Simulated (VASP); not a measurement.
# PtS₂: self-consistent run

PtS₂, P3m1 (no. 156), 3 atoms in the cell. PBE; PAW potentials Pt, S (PBE set).

The cell is changed on purpose: last atom moved by 0.08 Å along z, cell strained by +1.0% along z.

What the run is for: forces.

## Input

INCAR:
```
SYSTEM = PtS2
  ALGO = Normal
  EDIFF = 1E-8
  EFERMI = MIDGAP
  ENCUT = 690
  GGA = PE
  GGA_COMPAT = .FALSE.
  ISIF = 2
  ISMEAR = 0
  LASPH = .TRUE.
  LCHARG = .FALSE.
  LREAL = .FALSE.
  LWAVE = .FALSE.
  NBANDS = 33
  NELM = 120
  PREC = Accurate
  SIGMA = 0.03
```

KPOINTS:
```
Automatic mesh
0
Gamma
  14 14 9
  0 0 0
```

POSCAR:
```
PtS2
1.0
    3.5432000000      0.0000000000      0.0000000000
   -1.7716000000      3.0685012107      0.0000000000
    0.0000000000      0.0000000000      5.0891880000
Pt S
1 2
Direct
    0.0000000000      0.0000000000      0.0000000000
    0.6666666700      0.3333333300      0.7730000000
    0.3333333300      0.6666666700      0.2428768000
```

Commands:
```
cat potpaw_PBE.64/Pt/POTCAR potpaw_PBE.64/S/POTCAR > POTCAR
mpirun -np 1 vasp_std > vasp.out
```

## Result

- Pressure (GPa): 6.65
- Gap on the mesh (eV): 0.701
- Fermi level (eV): 6.968

Levels at the zone centre (eV from the valence top there):

| 1 | 2 | 3 |
|---|---|---|
| -1.025 | 0.000 | 2.301 |

The largest force is 0.893 eV/A.

VASP 6.6.1 took 762 s on 1 core (AMD EPYC 7R43 (Zen 3)), a shared host.
